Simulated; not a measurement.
Level of theory: DFT PBE, scalar-relativistic, plane waves, PAW. The screen uses 420 eV, coarse Γ-centred meshes (up to 0.6 Å⁻¹ on the start cell), Gaussian smearing of 0.2 eV, tolerances of 0.08 eV/Å and 0.8 GPa and 16 steps at most, with the symmetry of each start kept. No spin polarisation. Energies are free energies per atom, good to about 0.1 eV/atom between metallic cells, end volumes are rough, and groups of ends are read at 0.1 Å.

Two trial cells of Ti2TeAs2, not yet relaxed:

A.

```
CELL_PARAMETERS angstrom
-2.19833 2.19833 5.44939
2.19833 -2.19833 5.44939
2.19833 2.19833 -5.44939
ATOMIC_POSITIONS crystal
Ti 0.75000 0.25000 0.50000
Ti 0.25000 0.75000 0.50000
Te 0.00000 0.00000 0.00000
As 0.61915 0.61915 0.00000
As 0.38085 0.38085 0.00000
```

B.

```
CELL_PARAMETERS angstrom
-2.16697 2.89153 4.30570
2.16697 -2.89153 4.30570
2.16697 2.89153 -4.30570
ATOMIC_POSITIONS crystal
Ti 0.50000 0.00000 0.50000
Ti 0.50000 0.50000 0.00000
Te 0.00000 0.50000 0.50000
As 0.29220 0.79220 0.50000
As 0.70780 0.20780 0.50000
```

Task: Does the order of the two change on relaxation?

Result: As given, A is lower by 2.58 eV/atom. Relaxed, A is lower by 1.05 eV/atom, so the order holds. A goes from I4/mmm at 21.1 Å³/atom to I4/mmm at 20.1 Å³/atom and gains 0.24 eV/atom. B goes from Immm at 21.6 Å³/atom to Immm at 26.7 Å³/atom and gains 1.78 eV/atom. The closest pair in A goes from As–As at 2.60 Å to As–As at 2.50 Å. The closest pair in B goes from Ti–As at 1.79 Å to Ti–As at 2.37 Å. At the end: counting As or Te atoms around Ti (for each partner element, those within 1.25 times its shortest distance or 1.15 times the sum of covalent radii, where it is the nearest in units of that sum or under 1.3; a plus sign parts groups by distance over the sum of covalent radii; a slash parts the counts of unlike sites), A has Ti 4+4 and B has Ti 2+4/2+4+4. A holds As–As pairs (shortest 2.50 Å); in B the shortest As–As distance is 3.63 Å.

These runs have no spin–orbit coupling, which can matter for Te.

Cost: of two of the runs behind this (PBE cell relaxation; inputs of 5 atoms), the shorter took 24 s of wall time and the longer 74 s, on one thread of Intel Xeon Platinum 8375C (Ice Lake). Launch command: `dft run input.yaml --threads 1 --pin off --max-ram 2560MiB --backend cpu --events-out ev --progress --plain --runs-dir out`. The hosts were shared with other jobs. The program was a development build.
